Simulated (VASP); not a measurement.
# CoO with r2SCAN + rVV10: from relaxation to properties, part 2 of 10

Wanted: the relaxed cell of CoO and its properties. The start is a cell from a database of measured crystal structures.

VASP 6.6.1, plane waves and PAW; the level of theory is named at each step.

Still holding for the runs below: Oxides and halides of Co are often magnetic insulators, and a metal at this level, without U or exact exchange, may be an artefact.

So far. Step 2 (Magnetic order: ferromagnetic): The run ends ferromagnetic with a largest moment of 2.70 μB, and the mesh shows no gap.

## Step 3: Magnetic order: antiferromagnetic, q = (0, 0, 1/2)

This step: r2SCAN with rVV10, spin-polarised from an antiferromagnetic start; plane waves and PAW (Co, O) (VASP 6.6.1).

System of this step: CoO. Symmetry: I4/mmm, No. 139, tetragonal system. Conventional cell: a = 3.016 Å, b = 3.016 Å, c = 4.214 Å, α = 90.00°, β = 90.00°, γ = 90.00°. Nearest to Co lie 6 O at 2.11 to 2.13 Å. Nearest to O lie 6 Co at 2.11 to 2.13 Å. Farther neighbours and most contacts between anions are not listed.

Next, a pattern with opposite moments, which needs a doubled cell; q is given in the reciprocal vectors of the primitive cell.

The input, INCAR:

```
SYSTEM = CoO
PREC = Accurate
ENCUT = 520
EDIFF = 1E-06
NELM = 100
ISMEAR = 0
SIGMA = 0.05
LREAL = .FALSE.
ALGO = Normal
METAGGA = R2SCAN
LUSE_VDW = .TRUE.
IVDW_NL = 2
BPARAM = 11.95
CPARAM = 0.0093
LASPH = .TRUE.
NBANDS = 23
ISPIN = 2
MAGMOM = 2 -2 0 0
LMAXMIX = 4
LORBIT = 11
LWAVE = .FALSE.
LCHARG = .FALSE.
KPAR = 4
ISIF = 2
```

The input, POSCAR:

```
CoO
1.0
   -1.5080000000      1.5080000000      2.1072475377
    1.5080000000     -1.5080000000      2.1072475377
    3.0160000000      3.0160000000     -4.2144950754
Co O
2 2
Direct
    0.0000000000      0.0000000000      0.0000000000
    0.0000000000      0.0000000000      0.5000000000
    0.5000000000      0.5000000000      0.0000000000
    0.5000000000      0.5000000000      0.5000000000
```

The input, KPOINTS:

```
Automatic mesh
0
Gamma
9 9 9
0 0 0
```

PAW data sets: Co and O (PBE family, release 64).

The run is started by

```bash
$ mpirun -np 4 vasp_std
```

The program printed:

```text
[banner, memory and clock lines left out]
running    4 mpi-ranks, on    1 nodes
 distrk:  each k-point on    1 cores,    4 groups
 distr:  one band on    1 cores,    1 groups

 POSCAR found type information on POSCAR CoO
 POSCAR found :  2 types and       4 ions
 [... a notice as in an earlier step ...]

 [... a notice as in an earlier step ...]

 LDA part: xc-table for (None), standard interpolation
 POSCAR, INCAR and KPOINTS ok, starting setup
 FFT: planning ... GRIDC
 FFT: planning ... GRID_SOFT
 FFT: planning ... GRID
 WAVECAR not read
 entering main loop
       N       E                     dE             d eps       ncg     rms          rms(c)
Total rVV10 correction in eV:      0.7198899    33.1235526
Total rVV10 correction in eV:      0.7198899    33.1235526
Total rVV10 correction in eV:      0.7198899    33.1235526
Total rVV10 correction in eV:      0.7198899    33.1235526
DAV:   1     0.227934108269E+03    0.22793E+03   -0.14430E+04 11596   0.164E+03
DAV:   2    -0.265966841101E+02   -0.25453E+03   -0.23205E+03 12090   0.358E+02
DAV:   3    -0.518849751138E+02   -0.25288E+02   -0.24178E+02 13964   0.131E+02
DAV:   4    -0.524944751036E+02   -0.60950E+00   -0.60705E+00 12801   0.213E+01
DAV:   5    -0.525177841202E+02   -0.23309E-01   -0.23306E-01 16634   0.377E+00    0.245E+01
Total rVV10 correction in eV:      0.7153514    33.1235538
Total rVV10 correction in eV:      0.7153514    33.1235538
Total rVV10 correction in eV:      0.7153514    33.1235538
Total rVV10 correction in eV:      0.7153514    33.1235538
DAV:   6    -0.429709369994E+02    0.95468E+01   -0.55889E+01 15218   0.116E+02    0.292E+01
Total rVV10 correction in eV:      0.7241333    33.1235536
Total rVV10 correction in eV:      0.7241333    33.1235536
Total rVV10 correction in eV:      0.7241333    33.1235536
Total rVV10 correction in eV:      0.7241333    33.1235536
DAV:   7    -0.411597783571E+02    0.18112E+01   -0.21079E+01 13467   0.847E+01    0.121E+01
Total rVV10 correction in eV:      0.7357441    33.1235537
Total rVV10 correction in eV:      0.7357441    33.1235537
Total rVV10 correction in eV:      0.7357441    33.1235537
Total rVV10 correction in eV:      0.7357441    33.1235537
DAV:   8    -0.414673133222E+02   -0.30753E+00   -0.23772E+00 13743   0.128E+01    0.626E+00
Total rVV10 correction in eV:      0.7465308    33.1235537
Total rVV10 correction in eV:      0.7465308    33.1235537
Total rVV10 correction in eV:      0.7465308    33.1235537
Total rVV10 correction in eV:      0.7465308    33.1235537
DAV:   9    -0.414581048622E+02    0.92085E-02   -0.56686E-01 18014   0.114E+01    0.228E+00
Total rVV10 correction in eV:      0.7424354    33.1235537
Total rVV10 correction in eV:      0.7424354    33.1235537
Total rVV10 correction in eV:      0.7424354    33.1235537
Total rVV10 correction in eV:      0.7424354    33.1235537
DAV:  10    -0.414819235268E+02   -0.23819E-01   -0.14686E-01 15000   0.576E+00    0.117E+00
Total rVV10 correction in eV:      0.7404515    33.1235537
Total rVV10 correction in eV:      0.7404515    33.1235537
Total rVV10 correction in eV:      0.7404515    33.1235537
Total rVV10 correction in eV:      0.7404515    33.1235537
DAV:  11    -0.414804132619E+02    0.15103E-02   -0.45609E-02 17462   0.273E+00    0.637E-01
Total rVV10 correction in eV:      0.7415809    33.1235537
Total rVV10 correction in eV:      0.7415809    33.1235537
Total rVV10 correction in eV:      0.7415809    33.1235537
Total rVV10 correction in eV:      0.7415809    33.1235537
DAV:  12    -0.414831243744E+02   -0.27111E-02   -0.58811E-03 14319   0.905E-01    0.252E-01
Total rVV10 correction in eV:      0.7418374    33.1235537
Total rVV10 correction in eV:      0.7418374    33.1235537
Total rVV10 correction in eV:      0.7418374    33.1235537
Total rVV10 correction in eV:      0.7418374    33.1235537
DAV:  13    -0.414833341520E+02   -0.20978E-03   -0.58770E-04 14737   0.328E-01    0.187E-01
Total rVV10 correction in eV:      0.7425282    33.1235537
Total rVV10 correction in eV:      0.7425282    33.1235537
Total rVV10 correction in eV:      0.7425282    33.1235537
Total rVV10 correction in eV:      0.7425282    33.1235537
DAV:  14    -0.414841635542E+02   -0.82940E-03   -0.10196E-03 15804   0.425E-01    0.555E-02
Total rVV10 correction in eV:      0.7425149    33.1235537
Total rVV10 correction in eV:      0.7425149    33.1235537
Total rVV10 correction in eV:      0.7425149    33.1235537
Total rVV10 correction in eV:      0.7425149    33.1235537
DAV:  15    -0.414842571399E+02   -0.93586E-04   -0.12689E-04 15907   0.120E-01    0.579E-02
Total rVV10 correction in eV:      0.7425250    33.1235537
Total rVV10 correction in eV:      0.7425250    33.1235537
Total rVV10 correction in eV:      0.7425250    33.1235537
Total rVV10 correction in eV:      0.7425250    33.1235537
DAV:  16    -0.414842831658E+02   -0.26026E-04   -0.74584E-06 16755   0.402E-02    0.502E-02
Total rVV10 correction in eV:      0.7425674    33.1235537
Total rVV10 correction in eV:      0.7425674    33.1235537
Total rVV10 correction in eV:      0.7425674    33.1235537
Total rVV10 correction in eV:      0.7425674    33.1235537
DAV:  17    -0.414843252604E+02   -0.42095E-04   -0.13634E-05 17111   0.886E-02    0.275E-02
Total rVV10 correction in eV:      0.7425892    33.1235537
Total rVV10 correction in eV:      0.7425892    33.1235537
Total rVV10 correction in eV:      0.7425892    33.1235537
Total rVV10 correction in eV:      0.7425892    33.1235537
DAV:  18    -0.414843593353E+02   -0.34075E-04   -0.19476E-05 17262   0.914E-02    0.516E-03
Total rVV10 correction in eV:      0.7425886    33.1235537
Total rVV10 correction in eV:      0.7425886    33.1235537
Total rVV10 correction in eV:      0.7425886    33.1235537
Total rVV10 correction in eV:      0.7425886    33.1235537
DAV:  19    -0.414843653671E+02   -0.60317E-05   -0.43538E-06 14528   0.198E-02    0.282E-03
Total rVV10 correction in eV:      0.7425919    33.1235537
Total rVV10 correction in eV:      0.7425919    33.1235537
Total rVV10 correction in eV:      0.7425919    33.1235537
Total rVV10 correction in eV:      0.7425919    33.1235537
DAV:  20    -0.414843660340E+02   -0.66690E-06   -0.23838E-07  6526   0.898E-03
Total rVV10 correction in eV:      0.7425971    33.1235537
Total rVV10 correction in eV:      0.7425971    33.1235537
Total rVV10 correction in eV:      0.7425971    33.1235537
Total rVV10 correction in eV:      0.7425971    33.1235537
Total rVV10 correction in eV:      0.7425928    33.1235537
Total rVV10 correction in eV:      0.7425928    33.1235537
Total rVV10 correction in eV:      0.7425928    33.1235537
Total rVV10 correction in eV:      0.7425928    33.1235537
   1 F= -.41484366E+02 E0= -.41482816E+02  d E =-.310020E-02  mag=     0.0000
```

It took 2.9 min on 4 MPI ranks of Intel Xeon 6975P-C (Granite Rapids), shared host; peak memory 1.7 GiB; 9.7 min of CPU time.

From OUTCAR (step 3):

```text
  LATTYP: Found a base centered orthorhombic cell.
 ALAT       =     4.2144950754
 B/A-ratio  =     1.0120472388
 C/A-ratio  =     1.0120472388

 Subroutine GETGRP returns: Found  8 space group operations
 (whereof  8 operations were pure point group operations)

The static configuration has the point symmetry D_2h.

 Found    125 irreducible k-points:

   k-points           NKPTS =    125   k-points in BZ     NKDIM =    125   number of bands    NBANDS=     23

   dimension x,y,z NGX =    24 NGY =   24 NGZ =   48
   dimension x,y,z NGXF=    48 NGYF=   48 NGZF=   96

   ENCUT  =  520.0 eV  38.22 Ry    6.18 a.u.   5.57  5.57 11.15*2*pi/ulx,y,z

   NELECT =      30.0000    total number of electrons

 E-fermi :   7.8219

 spin component 1
 k-point     1 :       0.0000    0.0000    0.0000
  band No.  band energies     occupation
    ...
     12       5.3085      1.00000
     13       5.3402      1.00000
     14       7.0672      1.00000
     15       7.2500      1.00000
     16       7.2717      1.00000
     17       8.5301      0.00000
     18       9.6251      0.00000
     19      10.4020      0.00000
     20      14.8159      0.00000
     21      18.8124      0.00000
    ...

 k-point     2 :       0.1111    0.0000   -0.0000
  band No.  band energies     occupation
    ...
     12       5.5439      1.00000
     13       5.7282      1.00000
     14       7.2796      1.00000
     15       7.3109      1.00000
     16       7.3469      1.00000
     17       8.8607      0.00000
     18      10.4019      0.00000
     19      10.6409      0.00000
     20      15.2234      0.00000
     21      18.7828      0.00000
    ...

 k-point     3 :       0.2222    0.0000   -0.0000
  band No.  band energies     occupation
    ...
     11       5.7818      1.00000
     12       5.9871      1.00000
     13       6.4506      1.00000
     14       7.3918      1.00000
     15       7.4514      1.00000
     16       7.8589      0.14761
     17       9.6179      0.00000
     18      11.0514      0.00000
     19      12.0341      0.00000
     20      15.8512      0.00000
    ...

 k-point     4 :       0.3333    0.0000    0.0000
  band No.  band energies     occupation
    ...
     11       6.0452      1.00000
     12       6.5191      1.00000
     13       7.0579      1.00000
     14       7.6618      1.00000
     15       7.7371      0.99172
     16       8.3952      0.00000
     17      10.4167      0.00000
     18      11.6564      0.00000
     19      13.2455      0.00000
     20      15.1289      0.00000
    ...

  Total       -0.4414070     -0.4414070     -1.9927175      1.7928396      0.0000000     -0.0000000
  in kB      -18.4476707    -18.4476707    -83.2814131     74.9279422      0.0000000     -0.0000000
  external PRESSURE =     -40.0589181 kB  Pullay stress =       0.0000000 kB

  energy-cutoff  :      520.00
  volume of cell :       38.34
      direct lattice vectors                 reciprocal lattice vectors
    -1.508000000  1.508000000  2.107247538     0.000000000  0.331564987  0.237276348
     1.508000000 -1.508000000  2.107247538     0.331564987  0.000000000  0.237276348
     3.016000000  3.016000000 -4.214495075     0.165782493  0.165782493  0.000000000

 POSITION                                       TOTAL-FORCE (eV/Angst)
 -----------------------------------------------------------------------------------
      0.00000      0.00000      0.00000        -0.000000     -0.000000     -0.000000
      1.50800      1.50800     -2.10725        -0.000000     -0.000000     -0.000000
      0.00000      0.00000      2.10725        -0.000000     -0.000000      0.000000
      1.50800      1.50800      0.00000         0.000000      0.000000     -0.000000
 -----------------------------------------------------------------------------------
    total drift:                               -0.000000      0.000000      0.000000

  FREE ENERGIE OF THE ION-ELECTRON SYSTEM (eV)
  ---------------------------------------------------
  free  energy   TOTEN  =       -41.4843660340 eV

  energy  without entropy=      -41.4812658309  energy(sigma->0) =      -41.48281593

 total charge
# of ion       s       p       d       tot
------------------------------------------
    1        0.299   0.372   7.123   7.793
    2        0.299   0.372   7.123   7.793
    3        1.557   3.473   0.000   5.030
    4        1.557   3.473   0.000   5.030
--------------------------------------------------
tot          3.711   7.690  14.245  25.646

 magnetization (x)
# of ion       s       p       d       tot
------------------------------------------
    1        0.030   0.027   2.564   2.621
    2       -0.030  -0.027  -2.564  -2.621
    3        0.013   0.152   0.000   0.165
    4       -0.013  -0.152   0.000  -0.165
--------------------------------------------------
tot          0.000   0.000   0.000   0.000

[... 6 further parts left out ...]
```

At this level the cell is under a tension of 4.0 GPa, so at these settings it is away from equilibrium.

Numbers from this step:

| Property | Result |
| --- | --- |
| SCF cycles | 20 |
| electrons | 30 |
| bands | 23 |
| irreducible k-points | 125 |
| symmetry operations | 8 |
| free energy (TOTEN) | -41.48 eV |
| energy at zero smearing | -41.48 eV |
| Fermi energy | 7.822 eV |
| pressure | -4.006 GPa |

Spin moment in the PAW sphere by atom:

| atom | spin moment in the PAW sphere (μB) |
| --- | --- |
| Co1 | 2.62 |
| Co2 | -2.62 |
| O3 | 0.17 |
| O4 | -0.17 |

The energy lies -1.7 meV an atom from the first pattern. The run ends antiferromagnetic with a largest moment of 2.62 μB, and the mesh shows no gap.

(Continued in part 3 of 10.)

[Lines on the potential files, build, host, timing and source positions are cut from VASP's logs without a mark.]

[Logs are printed without paths, hosts, clocks, repeated set-up lines and the standing remarks that a program may print on its own settings, such as how far it seeks lower states.]

[Hosts, paths, dates, database ids (printed as entryN), source tags and the programs' standing remarks are cut or masked in the printed files.]

[A measured line is paired with the nearest computed mode of its activity, which favours agreement.]

[In band tables of VASP the shares of atoms and orbitals are scaled to a sum of 1 inside the atoms' spheres.]
